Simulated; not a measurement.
The elements of this relaxed trial crystal are hidden behind letters.

```
lattice vectors (Å)
   4.0197    0.0000    0.0000
   0.0000    4.0197    0.0000
   0.0000    0.0000    5.8682
fractional positions
X 0.0000 0.0000 0.0000
Z 0.5000 0.5000 0.5000
Q 0.5000 0.0000 0.7153
Q 0.0000 0.5000 0.2847
```

Level of theory: DFT PBE, scalar-relativistic, plane waves, PAW. Cutoff 420 eV, Γ-centred 12×12×8 mesh (4-atom cell), Gaussian smearing of 0.10 eV, no spin polarisation.

```
Space group                                : P-4m2 (No. 115)
Conventional cell                          : a = 4.020 Å, c = 5.868 Å
Volume per atom                            : 23.70 Å³
Density                                    : 5.68 g/cm³
Energy over the elements                   : +0.26 eV/atom
Gap on the 12×12×8 mesh of the 4-atom cell : 0 eV (the bands overlap slightly)
```

Energies are uncorrected and count from the elements' standard states at the same level.

Task: X is a p-block element of period 4, Z is a p-block element of period 2 and Q is a p-block element of period 5. Which elements are they?

Result: X = Ga, Z = B, Q = Sb, so the formula is GaBSb2. Density times volume gives a mean mass of 5.68 × 23.70/1.6605 = 81.1 u per atom, and this set has 81.0 u. Ga is surrounded by 4 Sb at 2.61 Å; around B lie 4 Sb at 2.37 Å; around Sb lie 2 B at 2.37 Å and 2 Ga at 2.61 Å. Other sets within the hints have nearly the same mass, so mass alone doesn't settle it; this one was computed.

These runs have no spin–orbit coupling, which can matter for Sb. The zero gap may come from the functional, which often closes small gaps, or the cell may be a true semimetal. Symmetry constrained the relaxation, so the result can be a saddle point.

Wall times with 4 atoms in the input, where recorded: PBE single point, 2.7 s; PBE cell relaxation (2 runs), 16 s to 2.3 min each. They ran on one thread of Intel Xeon Platinum 8488C (Sapphire Rapids). Launch command: `dft run input.yaml --threads 1 --pin off --max-ram 2560MiB --backend cpu --events-out ev --progress --plain --runs-dir out`. Each time covers all that its run computed. The hosts were shared, so the times are rough. The program was a development build.
